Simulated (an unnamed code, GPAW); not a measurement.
# A Au chain with one Na atom in line: relaxation, then transmission at several levels

Wanted: T(E) of a Au chain with one Na atom in line at a relaxed geometry in two programs, beside the unrelaxed structure.

Main program and level: GPAW 26.7.0 and the unnamed code; unnamed-code plane waves; relaxation of the junction with the lead ends held, in the first sound run; inputs show where later runs differ.

## 1. The structure

The cell holds 13 atoms: 12 Au and 1 Na. Its edges and angles: a = 9.000 Å, b = 9.000 Å, c = 34.210 Å, α = 90.0°, β = 90.0°, γ = 90.0°. Regions: left lead, 6 atoms (6 Au); channel, 1 atom (1 Na); right lead, 6 atoms (6 Au). Vacuum lies along a and b. The structure is stacked along c, and the current runs across the ab planes.

## 2. Relaxing the atoms

Transmission follows bond lengths closely, so the atoms between the held lead ends are relaxed first, from a slightly shaken start that lets symmetry break.

input.yaml

```yaml
crystal:
  lattice:
    - [9.0, 0.0, 0.0]
    - [0.0, 9.0, 0.0]
    - [0.0, 0.0, 34.2102]
  atoms:
    - { symbol: Au, position: [0.5, 0.5, 0.0380003625] }
    - { symbol: Au, position: [0.5, 0.5, 0.1140010874] }
    - { symbol: Au, position: [0.5, 0.5, 0.1900018123] }
    - { symbol: Au, position: [0.5, 0.5, 0.2660025373] }
    - { symbol: Au, position: [0.5060891885, 0.4897388936, 0.3428434186] }
    - { symbol: Au, position: [0.5002321241, 0.5043941667, 0.4183421575] }
    - { symbol: Na, position: [0.5060908621, 0.5001058125, 0.4995473022] }
    - { symbol: Au, position: [0.5019349497, 0.5014403562, 0.5816830892] }
    - { symbol: Au, position: [0.4991756539, 0.5023981356, 0.6586143747] }
    - { symbol: Au, position: [0.5, 0.5, 0.7339974627] }
    - { symbol: Au, position: [0.5, 0.5, 0.8099981877] }
    - { symbol: Au, position: [0.5, 0.5, 0.8859989126] }
    - { symbol: Au, position: [0.5, 0.5, 0.9619996375] }
kpoints:
  mp_grid: { grid: [1, 1, 3] }
hamiltonian:
  xc: pbe
scf:
  occupations: { method: fermi_dirac, width: 0.1 }
relax:
  f_tol: 0.03
  max_steps: 80
  constraints: [{ sites: [0, 1, 2, 3, 9, 10, 11, 12] }]
```

Started as:

```console
$ dft run input.yaml --threads 4 --pin off --max-ram 8192MiB --backend cpu --events-out ev --progress --plain --runs-dir out
```

Numbers of over 12 decimals in the logs are rounded to 6 here.

The log of the run:

```text
Engine: dft, aarch64-unknown-linux-gnu
Pseudopotentials: kind: paw
Pseudopotential: Au, paw, valence charge 19, recommended cutoff 420 eV (normal), Au.paw
Pseudopotential: Na, paw, valence charge 9, recommended cutoff 420 eV (normal), Na.paw
Functional definition: PBE
  parameter kappa = 0.804
  parameter beta = 0.066725
  exchange = pbe_x(kappa = kappa, mu = beta*pi^2/3)
  correlation = pbe_c(beta = beta)
Crystal: 13 atoms, lattice volume = 2771.026 Å³
Basis set: ecut = 420 eV, 54095 PW (Γ), exchange–correlation on 128×128×480 points (8 copies of the dense FFT grid, shifted against one another)
Bands: 143, of which v1, the nominal top of the filled ones, is band 119 counted from 1 (118 counted from 0)
Symmetry: 1 space group operations
Space group: P1 (ITA 1), of the structure as read, at distance tolerance 1.4e-4 Å
k-points: 2 of 3 (time reversal used)
Non-local potential: Au, projectors of the file, l = 0: 3, l = 1: 2, l = 2: 2, l = 3: 1
Non-local potential: Na, projectors of the file, l = 0: 3, l = 1: 2, l = 2: 1
PAW form: soft (Blöchl's): semilocal exchange-correlation on the pseudo side does not see the compensation charge
PAW one-centre angular grid: Au, 590 points (default); XC on 64 Gauss nodes
PAW one-centre angular grid: Na, 110 points (default); XC on 64 Gauss nodes
Initial density: superposition of atomic densities (neutral atoms: chi_scale 0, normalization atom), corrected by the library's trained network
Initial wavefunctions: pseudopotential atomic-orbital guess
Functional: x = pbe(κ = 0.804, μ = 0.219515), c = pbe(β = 0.066725)
SCF iter   1: F=—  HF=-159261.634458 eV  |F-HF|=—  |Δ(HF+E_count)|=         —  Δρ=3.74e-3  dr2=3.97e0  ethr=1.77e-3  ⟨swp⟩=9.5  Hψ=1341  notcnv=0  defer=7
preconditioner: auto → LDOS  [insulator: Δε(μ)=0.384 eV  Ē_g=5.970 eV  σ=0.100 eV  W_gap=0.65  n_scr=286 (ndim 8)  ℏωp=8.1 eV  f_vac=0.791  D(μ)=9.83/eV (n_scr^D=28)  ε∞_Penn≈2.9  β→1.0]
SCF iter   2: F=—  HF=-159261.455842 eV  |F-HF|=—  |Δ(HF+E_count)|=   1.79e-1  Δρ=2.80e-3  dr2=3.96e-1  ethr=1.67e-3  ⟨swp⟩=3.0  Hψ=350  notcnv=0  defer=27
SCF iter   3: F=—  HF=-159261.409711 eV  |F-HF|=—  |Δ(HF+E_count)|=   4.61e-2  Δρ=1.01e-3  dr2=9.72e-2  ethr=1.67e-4  ⟨swp⟩=2.0  Hψ=413  notcnv=0  defer=27
SCF iter   4: F=—  HF=-159261.401664 eV  |F-HF|=—  |Δ(HF+E_count)|=   8.05e-3  Δρ=4.51e-4  dr2=1.97e-2  ethr=4.10e-5  ⟨swp⟩=2.0  Hψ=374  notcnv=0  defer=27
SCF iter   5: F=—  HF=-159261.401526 eV  |F-HF|=—  |Δ(HF+E_count)|=   1.38e-4  Δρ=2.86e-4  dr2=7.02e-3  ethr=8.33e-6  ⟨swp⟩=3.0  Hψ=433  notcnv=0  defer=27
SCF iter   6: F=—  HF=-159261.401259 eV  |F-HF|=—  |Δ(HF+E_count)|=   2.67e-4  Δρ=1.01e-4  dr2=5.92e-4  ethr=2.96e-6  ⟨swp⟩=2.0  Hψ=331  notcnv=0  defer=27
SCF iter   7: F=—  HF=-159261.401292 eV  |F-HF|=—  |Δ(HF+E_count)|=   3.28e-5  Δρ=4.71e-5  dr2=1.34e-4  ethr=2.50e-7  ⟨swp⟩=2.0  Hψ=393  notcnv=0  defer=27
SCF iter   8: F=—  HF=-159261.401330 eV  |F-HF|=—  |Δ(HF+E_count)|=   3.86e-5  Δρ=2.45e-5  dr2=3.28e-5  ethr=5.65e-8  ⟨swp⟩=2.0  Hψ=390  notcnv=0  defer=27
SCF iter   9: F=-159261.401337 eV  HF=-159261.401337 eV  |F-HF|=2.31e-7  |Δ(HF+E_count)|=   6.77e-6  Δρ=1.04e-5  dr2=6.88e-6  ethr=9.49e-9  ⟨swp⟩=4.0  Hψ=905  notcnv=0
SCF 1 converged in 9 iterations: F = -159261.401337 eV  dr2 = 6.88e-6
  greatest PAW one-centre occupation: 1.000 electrons in one spin orbital (limit 2), on the Au atom at site 8 (counted from 0), in its partial waves of l = 0
relax step   1: F+E_penalty+E_count = -159261.40133684 eV  Δ(F+E_penalty+E_count) = +0.000e0 eV  max|allowed force component| = 3.382e-1 eV/Å  Δτ_max = 0.0000 Å  (9 SCF iters, dr2 threshold 2.25e-5 eV, accepted)
Initial density: handed on by an earlier stage of this run
Initial wavefunctions: those handed on with the density
iter 1 solved again at ethr=1.35e-5 eV; its pass at ethr=3.10e-3 eV (dr2=3.21e-2 eV) is discarded
SCF iter   1: F=—  HF=-159261.424590 eV  |F-HF|=—  |Δ(HF+E_count)|=         —  Δρ=9.12e-4  dr2=2.94e-2  ethr=1.35e-5  ⟨swp⟩=2.0  Hψ=897  notcnv=0  defer=27
preconditioner: auto → LDOS  [insulator: Δε(μ)=0.344 eV  Ē_g=5.808 eV  σ=0.100 eV  W_gap=0.69  n_scr=286 (ndim 8)  ℏωp=8.1 eV  f_vac=0.792  D(μ)=12.50/eV (n_scr^D=36)  ε∞_Penn≈3.0  β→1.0]
SCF iter   2: F=—  HF=-159261.425149 eV  |F-HF|=—  |Δ(HF+E_count)|=   5.59e-4  Δρ=6.01e-4  dr2=2.07e-2  ethr=1.24e-5  ⟨swp⟩=2.0  Hψ=492  notcnv=0  defer=27
SCF iter   3: F=—  HF=-159261.420543 eV  |F-HF|=—  |Δ(HF+E_count)|=   4.61e-3  Δρ=1.52e-4  dr2=1.96e-3  ethr=8.75e-6  ⟨swp⟩=2.0  Hψ=454  notcnv=0  defer=27
SCF iter   4: F=—  HF=-159261.421120 eV  |F-HF|=—  |Δ(HF+E_count)|=   5.77e-4  Δρ=5.46e-5  dr2=2.01e-4  ethr=8.29e-7  ⟨swp⟩=2.0  Hψ=406  notcnv=0  defer=27
SCF iter   5: F=—  HF=-159261.421105 eV  |F-HF|=—  |Δ(HF+E_count)|=   1.46e-5  Δρ=1.86e-5  dr2=2.56e-5  ethr=8.47e-8  ⟨swp⟩=2.0  Hψ=449  notcnv=0  defer=27
SCF iter   6: F=-159261.421125 eV  HF=-159261.421126 eV  |F-HF|=1.50e-6  |Δ(HF+E_count)|=   2.11e-5  Δρ=9.03e-6  dr2=5.05e-6  ethr=3.02e-9  ⟨swp⟩=4.0  Hψ=889  notcnv=0
SCF 2 converged in 6 iterations: F = -159261.421125 eV  dr2 = 5.05e-6
relax step   2: F+E_penalty+E_count = -159261.42112496 eV  Δ(F+E_penalty+E_count) = -1.979e-2 eV  max|allowed force component| = 2.375e-1 eV/Å  Δτ_max = 0.1005 Å  (6 SCF iters, dr2 threshold 7.15e-6 eV, accepted)
SCF iter   1: F=—  HF=-159261.473519 eV  |F-HF|=—  |Δ(HF+E_count)|=         —  Δρ=1.42e-3  dr2=8.04e-2  ethr=3.77e-4  ⟨swp⟩=4.5  Hψ=649  notcnv=0  defer=27
preconditioner: auto → LDOS  [insulator: Δε(μ)=0.338 eV  Ē_g=5.796 eV  σ=0.100 eV  W_gap=0.68  n_scr=286 (ndim 8)  ℏωp=8.1 eV  f_vac=0.792  D(μ)=12.16/eV (n_scr^D=36)  ε∞_Penn≈3.0  β→1.0]
SCF iter   2: F=—  HF=-159261.473502 eV  |F-HF|=—  |Δ(HF+E_count)|=   1.63e-5  Δρ=9.74e-4  dr2=4.87e-2  ethr=3.39e-5  ⟨swp⟩=2.0  Hψ=544  notcnv=0  defer=27
SCF iter   3: F=—  HF=-159261.458996 eV  |F-HF|=—  |Δ(HF+E_count)|=   1.45e-2  Δρ=1.77e-4  dr2=1.75e-3  ethr=2.05e-5  ⟨swp⟩=2.0  Hψ=468  notcnv=0  defer=27
SCF iter   4: F=—  HF=-159261.459539 eV  |F-HF|=—  |Δ(HF+E_count)|=   5.43e-4  Δρ=7.21e-5  dr2=3.18e-4  ethr=7.36e-7  ⟨swp⟩=2.0  Hψ=455  notcnv=0  defer=27
SCF iter   5: F=—  HF=-159261.459508 eV  |F-HF|=—  |Δ(HF+E_count)|=   3.08e-5  Δρ=2.52e-5  dr2=4.84e-5  ethr=1.34e-7  ⟨swp⟩=2.0  Hψ=453  notcnv=0  defer=27
SCF iter   6: F=—  HF=-159261.459527 eV  |F-HF|=—  |Δ(HF+E_count)|=   1.84e-5  Δρ=1.34e-5  dr2=1.15e-5  ethr=2.04e-8  ⟨swp⟩=2.0  Hψ=372  notcnv=0  defer=27
SCF iter   7: F=—  HF=-159261.459532 eV  |F-HF|=—  |Δ(HF+E_count)|=   5.08e-6  Δρ=7.16e-6  dr2=3.87e-6  ethr=1.49e-9  ⟨swp⟩=4.0  Hψ=903  notcnv=0
SCF iter   8: F=-159261.459532 eV  HF=-159261.459533 eV  |F-HF|=2.97e-7  |Δ(HF+E_count)|=   8.71e-7  Δρ=3.05e-6  dr2=5.78e-7  ethr=1.49e-9  ⟨swp⟩=4.0  Hψ=854  notcnv=0
SCF 3 converged in 8 iterations: F = -159261.459532 eV  dr2 = 5.78e-7
  greatest PAW one-centre occupation: 1.000 electrons in one spin orbital (limit 2), on the Au atom at site 4 (counted from 0), in its partial waves of l = 0
relax step   3: F+E_penalty+E_count = -159261.45953223 eV  Δ(F+E_penalty+E_count) = -3.841e-2 eV  max|allowed force component| = 1.992e-1 eV/Å  Δτ_max = 0.1946 Å  (8 SCF iters, dr2 threshold 3.52e-6 eV, accepted)
[... from here on, the SCF cycles and remarks between the steps are left out ...]
relax step   4: F+E_penalty+E_count = -159261.50896908 eV  Δ(F+E_penalty+E_count) = -4.944e-2 eV  max|allowed force component| = 2.630e-1 eV/Å  Δτ_max = 0.1950 Å  (6 SCF iters, dr2 threshold 1.96e-5 eV, accepted)
relax step   5: F+E_penalty+E_count = -159261.55703780 eV  Δ(F+E_penalty+E_count) = -4.807e-2 eV  max|allowed force component| = 2.689e-1 eV/Å  Δτ_max = 0.1951 Å  (6 SCF iters, dr2 threshold 4.87e-5 eV, accepted)
relax step   6: F+E_penalty+E_count = -159261.58765211 eV  Δ(F+E_penalty+E_count) = -3.061e-2 eV  max|allowed force component| = 1.950e-1 eV/Å  Δτ_max = 0.2000 Å  (5 SCF iters, dr2 threshold 7.23e-5 eV, accepted)
relax step   7: F+E_penalty+E_count = -159261.61046737 eV  Δ(F+E_penalty+E_count) = -2.282e-2 eV  max|allowed force component| = 1.970e-1 eV/Å  Δτ_max = 0.1954 Å  (6 SCF iters, dr2 threshold 2.00e-5 eV, accepted)
relax step   8: F+E_penalty+E_count = -159261.62847068 eV  Δ(F+E_penalty+E_count) = -1.800e-2 eV  max|allowed force component| = 2.791e-2 eV/Å  Δτ_max = 0.2000 Å  (7 SCF iters, dr2 threshold 2.04e-5 eV, accepted)
relax step   9: F+E_penalty+E_count = -159261.62847967 eV  Δ(F+E_penalty+E_count) = -8.991e-6 eV  max|allowed force component| = 2.820e-2 eV/Å  Δτ_max = 0.0000 Å  (5 SCF iters, accepted)
relax step  10: F+E_penalty+E_count = -159261.63022534 eV  Δ(F+E_penalty+E_count) = -1.746e-3 eV  max|allowed force component| = 2.585e-2 eV/Å  Δτ_max = 0.0608 Å  (8 SCF iters, accepted)
relax step  11: F+E_penalty+E_count = -159261.63271654 eV  Δ(F+E_penalty+E_count) = -2.491e-3 eV  max|allowed force component| = 2.100e-2 eV/Å  Δτ_max = 0.1429 Å  (9 SCF iters, accepted)
relax step  12: F+E_penalty+E_count = -159261.63483891 eV  Δ(F+E_penalty+E_count) = -2.122e-3 eV  max|allowed force component| = 3.755e-2 eV/Å  Δτ_max = 0.1200 Å  (8 SCF iters, accepted)
relax step  13: F+E_penalty+E_count = -159261.64066036 eV  Δ(F+E_penalty+E_count) = -5.821e-3 eV  max|allowed force component| = 6.404e-2 eV/Å  Δτ_max = 0.1942 Å  (7 SCF iters, dr2 threshold 9.31e-7 eV, accepted)
relax step  14: F+E_penalty+E_count = -159261.64964258 eV  Δ(F+E_penalty+E_count) = -8.982e-3 eV  max|allowed force component| = 7.480e-2 eV/Å  Δτ_max = 0.1918 Å  (6 SCF iters, dr2 threshold 4.10e-6 eV, accepted)
relax step  15: F+E_penalty+E_count = -159261.66015577 eV  Δ(F+E_penalty+E_count) = -1.051e-2 eV  max|allowed force component| = 8.420e-2 eV/Å  Δτ_max = 0.1938 Å  (7 SCF iters, dr2 threshold 5.60e-6 eV, accepted)
relax step  16: F+E_penalty+E_count = -159261.66803237 eV  Δ(F+E_penalty+E_count) = -7.877e-3 eV  max|allowed force component| = 9.300e-2 eV/Å  Δτ_max = 0.1943 Å  (6 SCF iters, dr2 threshold 7.09e-6 eV, accepted)
relax step  17: F+E_penalty+E_count = -159261.67235008 eV  Δ(F+E_penalty+E_count) = -4.318e-3 eV  max|allowed force component| = 1.450e-1 eV/Å  Δτ_max = 0.1762 Å  (6 SCF iters, dr2 threshold 8.65e-6 eV, accepted)
relax step  18: F+E_penalty+E_count = -159261.67618181 eV  Δ(F+E_penalty+E_count) = -3.832e-3 eV  max|allowed force component| = 6.354e-2 eV/Å  Δτ_max = 0.0459 Å  (5 SCF iters, dr2 threshold 2.10e-5 eV, accepted)
SCF iter   1: F=—  HF=-159261.681877 eV  |F-HF|=—  |Δ(HF+E_count)|=         —  Δρ=7.50e-4  dr2=2.03e-2  ethr=8.43e-5  ⟨swp⟩=5.0  Hψ=548  notcnv=0  defer=27
preconditioner: auto → LDOS  [insulator: Δε(μ)=0.394 eV  Ē_g=5.709 eV  σ=0.100 eV  W_gap=0.69  n_scr=286 (ndim 8)  ℏωp=8.1 eV  f_vac=0.790  D(μ)=10.04/eV (n_scr^D=28)  ε∞_Penn≈3.0  β→1.0]
SCF iter   2: F=—  HF=-159261.682330 eV  |F-HF|=—  |Δ(HF+E_count)|=   4.53e-4  Δρ=5.44e-4  dr2=1.57e-2  ethr=8.58e-6  ⟨swp⟩=2.0  Hψ=544  notcnv=0  defer=27
SCF iter   3: F=—  HF=-159261.677437 eV  |F-HF|=—  |Δ(HF+E_count)|=   4.89e-3  Δρ=9.20e-5  dr2=4.73e-4  ethr=6.62e-6  ⟨swp⟩=2.0  Hψ=453  notcnv=0  defer=27
SCF iter   4: F=—  HF=-159261.677419 eV  |F-HF|=—  |Δ(HF+E_count)|=   1.75e-5  Δρ=4.40e-5  dr2=1.23e-4  ethr=2.00e-7  ⟨swp⟩=2.0  Hψ=475  notcnv=0  defer=27
SCF iter   5: F=—  HF=-159261.677446 eV  |F-HF|=—  |Δ(HF+E_count)|=   2.67e-5  Δρ=9.17e-6  dr2=3.65e-6  ethr=5.18e-8  ⟨swp⟩=2.0  Hψ=391  notcnv=0  defer=27
SCF iter   6: F=—  HF=-159261.678132 eV  |F-HF|=—  |Δ(HF+E_count)|=   6.86e-4  Δρ=4.40e-6  dr2=8.83e-7  ethr=1.54e-9  ⟨swp⟩=2.0  Hψ=439  notcnv=0  defer=27
SCF iter   7: F=—  HF=-159261.678132 eV  |F-HF|=—  |Δ(HF+E_count)|=   4.00e-7  Δρ=1.77e-6  dr2=1.64e-7  ethr=3.72e-10  ⟨swp⟩=2.0  Hψ=435  notcnv=0  defer=27
SCF iter   8: F=-159261.678132 eV  HF=-159261.678132 eV  |F-HF|=1.65e-8  |Δ(HF+E_count)|=   4.66e-8  Δρ=7.31e-7  dr2=3.55e-8  ethr=4.22e-11  ⟨swp⟩=4.0  Hψ=901  notcnv=0
SCF 19 converged in 8 iterations: F = -159261.678132 eV  dr2 = 3.55e-8
relax step  19: F+E_penalty+E_count = -159261.67813240 eV  Δ(F+E_penalty+E_count) = -1.951e-3 eV  max|allowed force component| = 4.144e-3 eV/Å  Δτ_max = 0.0585 Å  (8 SCF iters, accepted)
SCF converged after 8 iterations
Free energy (F): -159261.678132 eV
Harris-Foulkes:  -159261.678132 eV  (|F-HF|=1.65e-8)
Internal energy: -159261.303139 eV  (E = F + TS)
E sigma→0 (E₀):  -159261.490636 eV
Entropy (-TS):   -0.374993 eV (-28.846 meV/atom)
Fermi energy:    -3.986009 eV
--- Per-component energies (eV) ---
  E_band       = -7804.064158
  E_kinetic    = 7390.174127
  E_local      = -79064.362314  (includes V_loc(G=0)·N_el)
  E_nonlocal   = 1014.901498
  E_hartree    = 35290.521852
  E_xc         = -2751.248414
  E_vxc        = -3316.548594  (∫ρ·V_xc dr)
  E_paw        = -116758.823681  (= ΣΔE_a)
  E_vpaw       = -4409.294008  (= ΣTr[D̂ρ^β])
  E_aug_tail   = 0.017219  (compensation charges beyond the density's cutoff)
  E_ewald      = -4382.483426
  E_smearing   = -0.374993  (= −TS)
  E_closure    = -0.000000  (closes the sum)
  Σ components = -159261.678132   (vs F -159261.678132, Δ=0.00e0)
--- Forces (eV/Å), atoms counted from 1 ---
  atom   1  Au    -0.03958014    -0.02200233    -0.08501003
  atom   2  Au     0.03229197     0.01600892     0.05355233
  atom   3  Au     0.17362845     0.09268558     0.03144568
  atom   4  Au    -0.17032907    -0.08691641     0.19754530
  atom   5  Au    -0.00026138     0.00340765     0.00367890
  atom   6  Au     0.00311087    -0.00270683    -0.00174530
  atom   7  Na     0.00117279     0.00079369    -0.00106155
  atom   8  Au     0.00059245     0.00414390     0.00177293
  atom   9  Au     0.00059326    -0.00298894    -0.00093124
  atom  10  Au    -0.15840739    -0.10474104    -0.19992004
  atom  11  Au     0.16611073     0.10591843    -0.03067835
  atom  12  Au     0.02979934     0.02013342    -0.05379339
  atom  13  Au    -0.03869112    -0.02372231     0.08513991
  max |Σ_I F_I| component: 3.08e-5 eV/Å
--- Relaxed structure (19 steps of the walk, 19 accepted, 0 SCFs on fresh bases) ---
  F+E_penalty+E_count = -159261.67813240 eV   max|allowed force component| = 4.144e-3 eV/Å
  atoms:
    - { symbol: Au, position: [0.5, 0.5, 0.038000] }
    - { symbol: Au, position: [0.5, 0.5, 0.1140010874] }
    - { symbol: Au, position: [0.5, 0.5, 0.1900018123] }
    - { symbol: Au, position: [0.5, 0.5, 0.2660025373] }
    - { symbol: Au, position: [0.596324, 0.552456, 0.336512] }
    - { symbol: Au, position: [0.525311, 0.528061, 0.410389] }
    - { symbol: Na, position: [0.591361, 0.553647, 0.500236] }
    - { symbol: Au, position: [0.534670, 0.508533, 0.589673] }
    - { symbol: Au, position: [0.592720, 0.558164, 0.663456] }
    - { symbol: Au, position: [0.5, 0.5, 0.7339974627] }
    - { symbol: Au, position: [0.5, 0.5, 0.8099981877] }
    - { symbol: Au, position: [0.5, 0.5, 0.885999] }
    - { symbol: Au, position: [0.5, 0.5, 0.9619996375] }
```

The job ended after 4.8 min (4 threads of Arm Neoverse V1, shared host; peak memory 3.4 GiB; 19 min of CPU time).

Relaxation path:

```tsv
step	energy less that of the first step (eV)	largest force component (eV/Å)
1	0.0000	0.3382
2	-0.0198	0.2375
3	-0.0582	0.1992
4	-0.1076	0.2630
5	-0.1557	0.2689
6	-0.1863	0.1950
7	-0.2091	0.1970
8	-0.2271	0.0279
9	-0.2271	0.0282
10	-0.2289	0.0258
11	-0.2314	0.0210
12	-0.2335	0.0375
13	-0.2393	0.0640
14	-0.2483	0.0748
15	-0.2588	0.0842
16	-0.2667	0.0930
17	-0.2710	0.1450
18	-0.2748	0.0635
19	-0.2768	0.0041
```

The atoms that moved most (Å):

```tsv
atom	dx	dy	dz	length
Au5	0.812	0.564	-0.217	1.012
Au9	0.842	0.502	0.166	0.994
Na7	0.767	0.482	0.024	0.906
Au6	0.226	0.213	-0.272	0.413
Au8	0.295	0.064	0.273	0.407
```

Numbers from this step:

```
free energy         : -159261.6781 eV
smearing term TS    : 0.3750 eV
symmetry operations : 1
```

The relaxation lowered the energy of the cell by 0.277 eV.

(Part 1 of 4 ends here.)

[Logs are printed without paths, hosts, clocks, repeated set-up lines and the standing remarks that a program may print on its own settings, such as how far it seeks lower states.]

[Hosts, paths, dates, database ids (printed as entryN), source tags and the programs' standing remarks are cut or masked in the printed files.]
